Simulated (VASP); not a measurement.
**InAs (strained zincblende): a r²SCAN single-point calculation in VASP**

INCAR

```
LCHARG = .FALSE.
METAGGA = R2SCAN
NBANDS = 16
IBRION = -1
ALGO = Normal
LASPH = .TRUE.
LWAVE = .FALSE.
NELM = 120
EDIFF = 1E-7
ISMEAR = -1
NSW = 0
SIGMA = 0.02
LREAL = .FALSE.
ENCUT = 520
PREC = Accurate
ISIF = 2
```

KPOINTS

```
KPOINTS created by Atomic Simulation Environment
0
Gamma
8 8 8
0 0 0
```

KPOINTS_OPT

```
special points
6
Reciprocal
0.0000000000 0.0000000000 0.0000000000 1
-0.5000000000 -0.5000000000 0.0000000000 1
-0.3750000000 -0.3750000000 0.2500000000 1
-0.3750000000 0.0000000000 0.3750000000 1
0.0000000000 0.0000000000 0.5000000000 1
-0.5000000000 -0.2500000000 0.2500000000 1
```

POSCAR

```
In As
 1.0000000000000000
     0.0291204295000000    3.0837109372999998    3.0837109372999998
     3.0837109372999998    0.0291204295000000    3.0837109372999998
     3.0837109372999998    3.0837109372999998    0.0291204295000000
 In  As
   1   1
Cartesian
  0.0046884602711670  0.0046884602711670  0.0046884602711670
  1.5444471157538329  1.5444471157538329  1.5444471157538329
```

VASP ran with the recommended PBE PAW datasets (18 valence electrons in the cell).

Command

```
mpirun -np 1 vasp_std
```

OSZICAR

```
N       E                     dE             d eps       ncg     rms          rms(c)
DAV:   1     0.825405452888E+02    0.82541E+02   -0.84508E+03  2080   0.121E+03
DAV:   2    -0.332894532575E+02   -0.11583E+03   -0.11080E+03  2248   0.296E+02
DAV:   3    -0.412409972204E+02   -0.79515E+01   -0.79081E+01  2696   0.776E+01
DAV:   4    -0.414522989220E+02   -0.21130E+00   -0.21123E+00  2608   0.137E+01
DAV:   5    -0.414619291840E+02   -0.96303E-02   -0.96300E-02  3160   0.242E+00    0.578E+00
DAV:   6    -0.380621910259E+02    0.33997E+01   -0.15158E+00  2568   0.262E+01    0.286E+00
DAV:   7    -0.380458453600E+02    0.16346E-01   -0.20934E-01  2432   0.351E+00    0.174E+00
DAV:   8    -0.380537634142E+02   -0.79181E-02   -0.18437E-02  2808   0.117E+00    0.684E-01
DAV:   9    -0.380551305333E+02   -0.13671E-02   -0.18305E-03  2928   0.336E-01    0.227E-01
DAV:  10    -0.380551620509E+02   -0.31518E-04   -0.15422E-04  2752   0.116E-01    0.189E-01
DAV:  11    -0.380551901646E+02   -0.28114E-04   -0.98972E-05  2544   0.152E-01    0.244E-02
DAV:  12    -0.380551871480E+02    0.30166E-05   -0.13614E-05  2808   0.284E-02    0.353E-02
DAV:  13    -0.380551878365E+02   -0.68847E-06   -0.37315E-06  2928   0.309E-02    0.128E-02
DAV:  14    -0.380551880993E+02   -0.26289E-06   -0.66802E-07  2488   0.792E-03    0.193E-02
DAV:  15    -0.380551878799E+02    0.21946E-06   -0.23728E-07  2064   0.922E-03    0.495E-03
DAV:  16    -0.380551878493E+02    0.30598E-07   -0.48457E-08  1160   0.287E-03
   1 F= -.38055188E+02 E0= -.38055115E+02  d E =-.145903E-03
       N       E                     dE             ncg
DAV:   1     0.248105800145E+04   -0.28937E+04      200
DAV:   2     0.177825917880E+04   -0.70280E+03      200
DAV:   3     0.173170235208E+04   -0.46557E+02      248
DAV:   4     0.173036955143E+04   -0.13328E+01      272
DAV:   5     0.173029862870E+04   -0.70923E-01      280
DAV:   6     0.173029728850E+04   -0.13402E-02      264
DAV:   7     0.173029721389E+04   -0.74608E-04      288
DAV:   8     0.173029721346E+04   -0.42800E-06      280
DAV:   9     0.173029721345E+04   -0.70654E-08      200
```

From OUTCAR

```
k-points           NKPTS =     65   k-points in BZ     NKDIM =     65   number of bands    NBANDS=     16

   NELECT =      18.0000    total number of electrons

   dimension x,y,z NGX =    32 NGY =   32 NGZ =   32
   dimension x,y,z NGXF=    64 NGYF=   64 NGZF=   64

  energy-cutoff  :      520.00
  volume of cell :       57.82
      direct lattice vectors                 reciprocal lattice vectors
     0.029120429  3.083710937  3.083710937    -0.164457308  0.162918816  0.162918816
     3.083710937  0.029120429  3.083710937     0.162918816 -0.164457308  0.162918816
     3.083710937  3.083710937  0.029120429     0.162918816  0.162918816 -0.164457308

 k-points in reciprocal lattice and weights: KPOINTS created by Atomic Simulation Env
   0.00000000  0.00000000  0.00000000       0.002
   0.12500000  0.00000000 -0.00000000       0.012
   0.25000000  0.00000000 -0.00000000       0.012
   0.37500000  0.00000000  0.00000000       0.012
   0.50000000  0.00000000 -0.00000000       0.006
   0.12500000  0.12500000  0.00000000       0.012
   0.25000000  0.12500000 -0.00000000       0.023
   0.37500000  0.12500000  0.00000000       0.023
   ...

 E-fermi :   3.8676

 k-point     1 :       0.0000    0.0000    0.0000
  band No.  band energies     occupation
      1     -10.9408      2.00000
      2     -10.9408      2.00000
      3     -10.9393      2.00000
      4     -10.8120      2.00000
      5     -10.8120      2.00000
      6      -8.1825      2.00000
      7       3.7520      1.99385
      8       3.8389      1.61429
      9       3.8596      1.19679
     10       3.8596      1.19679
     11       7.9906      0.00000
     12       8.1227      0.00000
     13       8.1227      0.00000
     14      11.7237      0.00000
     15      13.8899      0.00000
     16      13.8899      0.00000

 k-point     2 :       0.1250    0.0000   -0.0000
  band No.  band energies     occupation
      1     -10.9593      2.00000
      2     -10.9354      2.00000
      3     -10.9339      2.00000
      4     -10.8122      2.00000
      5     -10.8119      2.00000
      6      -8.0242      2.00000
      7       2.0382      2.00000
      8       3.5954      2.00000
      9       3.6748      1.99987
     10       5.0851      0.00000
     11       8.2163      0.00000
     12       8.2934      0.00000
     13       8.3908      0.00000
     14      12.5670      0.00000
     15      13.0185      0.00000
     16      13.0784      0.00000

 k-point     3 :       0.2500    0.0000   -0.0000
  band No.  band energies     occupation
      1     -11.0014      2.00000
      2     -10.9233      2.00000
      3     -10.9219      2.00000
      4     -10.8114      2.00000
      5     -10.8104      2.00000
      6      -7.5926      2.00000
      7       0.2257      2.00000
      8       3.2333      2.00000
      9       3.3044      2.00000
     10       5.2826      0.00000
     11       8.7269      0.00000
     12       8.7995      0.00000
     13       9.2886      0.00000
     14      12.6160      0.00000
     15      12.7405      0.00000
     16      12.8777      0.00000

 k-point     4 :       0.3750    0.0000    0.0000
  band No.  band energies     occupation
      1     -11.0404      2.00000
      2     -10.9134      2.00000
      3     -10.9120      2.00000
      4     -10.8082      2.00000
      5     -10.8065      2.00000
      6      -7.0482      2.00000
      7      -1.2167      2.00000
      8       2.9385      2.00000
      9       3.0016      2.00000
     10       5.0904      0.00000
     11       8.8423      0.00000
     12       8.8746      0.00000
     13      10.6704      0.00000
     14      12.4871      0.00000
     15      13.6679      0.00000
     16      13.8786      0.00000

 k-point     5 :       0.5000    0.0000   -0.0000
  band No.  band energies     occupation
      1     -11.0558      2.00000
      2     -10.9101      2.00000
      3     -10.9087      2.00000
      4     -10.8062      2.00000
      5     -10.8041      2.00000
      6      -6.7638      2.00000
      7      -1.8108      2.00000
      8       2.8298      2.00000
      9       2.8897      2.00000
     10       4.9985      0.00000
     11       8.8115      0.00000
     12       8.8355      0.00000
     13      11.0317      0.00000
     14      13.2623      0.00000
     15      14.9032      0.00000
     16      15.1938      0.00000

 k-point     6 :       0.1250    0.1250    0.0000
  band No.  band energies     occupation
      1     -10.9702      2.00000
      2     -10.9304      2.00000
      3     -10.9290      2.00000
      4     -10.8159      2.00000
      5     -10.8089      2.00000
      6      -7.9736      2.00000
      7       1.9406      2.00000
      8       3.2944      2.00000
      9       3.3664      2.00000
     10       5.6822      0.00000
     11       7.4053      0.00000
     12       8.7860      0.00000
     13       8.8537      0.00000
     14      11.8987      0.00000
     15      12.9368      0.00000
     16      14.0664      0.00000

 k-point     7 :       0.2500    0.1250   -0.0000
  band No.  band energies     occupation
      1     -11.0041      2.00000
      2     -10.9204      2.00000
      3     -10.9165      2.00000
      4     -10.8187      2.00000
      5     -10.8061      2.00000
      6      -7.6339      2.00000
      7       0.6089      2.00000
      8       2.8715      2.00000
      9       2.9401      2.00000
     10       6.1781      0.00000
     11       7.5101      0.00000
     12       9.3752      0.00000
     13       9.4342      0.00000
     14      11.6068      0.00000
     15      13.7964      0.00000
     16      13.8677      0.00000

 k-point     8 :       0.3750    0.1250    0.0000
  band No.  band energies     occupation
      1     -11.0400      2.00000
      2     -10.9115      2.00000
      3     -10.9056      2.00000
      4     -10.8169      2.00000
      5     -10.8037      2.00000
      6      -7.1153      2.00000
      7      -0.8203      2.00000
      8       2.4102      2.00000
      9       2.6227      2.00000
     10       6.0525      0.00000
     11       8.2401      0.00000
     12       9.5666      0.00000
     13       9.8805      0.00000
     14      12.6009      0.00000
     15      13.7312      0.00000
     16      14.4087      0.00000

 k-point     9 :       0.5000    0.1250    0.0000
  band No.  band energies     occupation
      1     -11.0602      2.00000
      2     -10.9069      2.00000
      3     -10.9016      2.00000
      4     -10.8111      2.00000
      5     -10.8042      2.00000
      6      -6.7060      2.00000
      7      -1.6863      2.00000
      8       2.0431      2.00000
      9       2.5989      2.00000
     10       5.9133      0.00000
     11       8.4250      0.00000
     12       9.3624      0.00000
     13      11.0571      0.00000
     14      13.0957      0.00000
     15      14.4749      0.00000
     16      15.0396      0.00000

 k-point    10 :      -0.3750    0.1250    0.0000
  band No.  band energies     occupation
      1     -11.0549      2.00000
      2     -10.9072      2.00000
      3     -10.9047      2.00000
      4     -10.8097      2.00000
      5     -10.8067      2.00000
      6      -6.8011      2.00000
      7      -1.4944      2.00000
      8       1.9401      2.00000
      9       2.8199      2.00000
     10       5.9230      0.00000
     11       8.6070      0.00000
     12       9.1485      0.00000
     13      10.8278      0.00000
     14      13.2499      0.00000
     15      13.3716      0.00000
     16      14.9993      0.00000

 k-point    11 :      -0.2500    0.1250   -0.0000
  band No.  band energies     occupation
      1     -11.0262      2.00000
      2     -10.9157      2.00000
      3     -10.9118      2.00000
      4     -10.8147      2.00000
      5     -10.8069      2.00000
      6      -7.2925      2.00000
      7      -0.3826      2.00000
      8       2.1674      2.00000
      9       3.2054      2.00000
     10       6.0220      0.00000
     11       8.7088      0.00000
     12       8.8825      0.00000
     13       9.5559      0.00000
     14      12.1547      0.00000
     15      13.3453      0.00000
     16      14.5030      0.00000

 k-point    12 :      -0.1250    0.1250    0.0000
  band No.  band energies     occupation
      1     -10.9873      2.00000
      2     -10.9283      2.00000
      3     -10.9227      2.00000
      4     -10.8151      2.00000
      5     -10.8091      2.00000
      6      -7.7726      2.00000
      7       1.0270      2.00000
      8       2.8045      2.00000
      9       3.5665      2.00000
     10       5.7790      0.00000
     11       8.0870      0.00000
     12       8.4435      0.00000
     13       9.2348      0.00000
     14      12.1278      0.00000
     15      12.9451      0.00000
     16      13.6349      0.00000

 ...

  Total       -0.2789024     -0.2789024     -0.2789024     -0.1268504     -0.1268504     -0.1268504
  in kB       -7.7287160     -7.7287160     -7.7287160     -3.5151756     -3.5151756     -3.5151756
  external PRESSURE =      -7.7287160 kB  Pullay stress =       0.0000000 kB

 POSITION                                       TOTAL-FORCE (eV/Angst)
 -----------------------------------------------------------------------------------
      0.00469      0.00469      0.00469        -0.001901     -0.001901     -0.001901
      1.54445      1.54445      1.54445         0.001901      0.001901      0.001901
 -----------------------------------------------------------------------------------
    total drift:                               -0.000351     -0.000351     -0.000351

  FREE ENERGIE OF THE ION-ELECTRON SYSTEM (eV)
  ---------------------------------------------------
  free  energy   TOTEN  =       -38.0551878493 eV

  energy  without entropy=      -38.0550419460  energy(sigma->0) =      -38.05511490
```

| Item | Value |
| --- | --- |
| gap between bands v and c | 0.00 eV |
| least direct gap | 0.00 eV |
| pressure | -0.8 GPa |

Band v is the last that the valence electrons fill when counted band by band, and c is the next.

The run took about 71 s on one core of a shared host (Intel Xeon 6975P-C) and held 0.24 GiB at most.
